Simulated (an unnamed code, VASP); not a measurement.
## One calculation of ZrS, two programs

File INCAR:

```
PREC = Accurate
ENCUT = 520
EDIFF = 1E-7
ISMEAR = 0
SIGMA = 0.05
LREAL = False
LASPH = True
NELM = 100
ALGO = Normal
ISIF = 2
LWAVE = False
LCHARG = False
GGA = PS
IVDW = 12
NBANDS = 16
```

Contents of KPOINTS:

```
Automatic mesh
0
Gamma
  8 8 8
```

POSCAR

```
ZrS
1.0
    0.0000000000      2.6250004535      2.6250004535
    2.6250004535      0.0000000000      2.6250004535
    2.6250004535      2.6250004535      0.0000000000
Zr S
1 1
Direct
    0.5000000000      0.5000000000      0.5000000000
    0.0000000000      0.0000000000      0.0000000000
```

Input for the unnamed code:

```yaml
crystal:
  lattice:
    - [0.0, 2.6250004535, 2.6250004535]
    - [2.6250004535, 0.0, 2.6250004535]
    - [2.6250004535, 2.6250004535, 0.0]
  atoms:
    - { symbol: Zr, position: [0.5, 0.5, 0.5] }
    - { symbol: S, position: [0.0, 0.0, 0.0] }
basis:
  ecutwfc: 420
  ecutrho_ratio: 4
kpoints:
  mp_grid: { grid: [8, 8, 8] }
hamiltonian:
  xc: pbesol
  dispersion: d3bj
scf:
  occupations: { method: gaussian, width: 0.05 }
output:
  forces: true
  stress: true
  eigenvalues: true
```

Alike in both runs: task single point; functional PBEsol; dispersion D3(BJ); k mesh 8 × 8 × 8; occupations gaussian, width 0.05 eV; no spin polarisation.

|  | VASP | unnamed code |
| --- | --- | --- |
| version | VASP 6.6.1 | unnamed code |
| potentials or method | VASP PAW PBE potentials, release 64 (Zr_sv, S) | scalar-relativistic, plane waves, PAW |
| plane-wave cutoff (eV) | 520 | 420 |
| valence electrons in the cell | 18 | 18 |

```tsv
	VASP	unnamed code	unnamed code less VASP
gap on the k mesh at the Fermi level (eV)	none	none	-
pressure (GPa)	-10.8	-11.0	-0.20
dispersion energy (meV/atom)	-477.9	-478.1	-0.14
```

A gap of «none» marks a metal or a gap that the smearing closes.

Caveats: the PAW data sets were made with another functional, which shifts forces and pressure a little (VASP); pairwise dispersion overbinds metals, which lowers pressure and volume.

Run times:

- unnamed code: 0.49 s of wall time on 4 threads of an Arm Neoverse V2, started by `dft run input.yaml --threads 4 --pin off --max-ram 8192MiB --backend cpu --events-out ev --progress --plain --runs-dir out`.

Each time is that of a single run on a shared host, so it is rough. A time includes anything else that the run computed. The unnamed code was a development build. These times show the scale of the cost.
